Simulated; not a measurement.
**CaS (rocksalt): gap against strain (uniaxial along [111], other directions held)**

CaS in the rocksalt structure, relaxed with r2SCAN in a plane-wave code, then strained (uniaxial along [111], other directions held; changes of length per length, axes as in the cell below) with the atoms relaxed again within the symmetry that is left. It is cubic, Fm-3m (No. 225); a = 5.696 Å in the conventional setting, 23.10 Å³ an atom. Around Ca lie 6 S at 2.85 Å; around S lie 6 Ca at 2.85 Å. Calculated for a static, non-magnetic cell.

```
Ca S
1.0
     0.00000    2.84795    2.84795
     2.84795    0.00000    2.84795
     2.84795    2.84795    0.00000
Ca S
1 1
Cartesian
  0.0000 0.0000 0.0000
  2.8479 2.8479 2.8479
```

Gaps are the least over each mesh (PBE 8×8×8, r2SCAN 8×8×8, HSE06 6×6×6 when unstrained) and the special points, which keep their unstrained names; stress is the change from the unstrained cell, compression positive.

```
strain (%)  gap, PBE (eV)  gap, r2SCAN (eV)  gap, HSE06 (eV)  edges, HSE06  stress along the strain, r2SCAN (GPa)  energy rise, r2SCAN (meV/atom)
     -5.91          2.002             2.426            3.022         Γ → X                                  +6.85                            28.6
     -3.45          2.159             2.589            3.191         Γ → X                                  +3.91                             9.6
     -2.28          2.230             2.663            3.268         Γ → X                                  +2.56                             4.2
       0.0          2.363             2.801            3.411         Γ → X                                   0.00                             0.0
      +2.0          2.370             2.807            3.419         Γ → X                                  -2.15                             3.1
      +5.0          2.365             2.801            3.415         Γ → X                                  -5.22                            19.2
```

Between zero and the nearest strains the slope of the HSE06 gap against strain is +0.063 eV per percent for negative and +0.004 for positive strain.

The meshes of the hybrids are coarse, so their gaps aren't converged to the digits shown.

Wall times with 2 atoms in the input: PBE single point (6 runs), 0.62 to 3.9 s each; r2SCAN single point (6 runs), 1.2 to 7.4 s each; HSE06 single point (6 runs), 17 s to 2.6 min each. They ran on 2 to 4 threads of Arm Neoverse V1 (where recorded). Launch command of the longest: `dft run input.yaml --threads 2 --pin off --max-ram 2211MiB --backend cpu --events-out ev --progress --plain --runs-dir out`. The times give a sense of scale, and aren't a controlled comparison. Some hosts were shared with other jobs. The program was a development build.
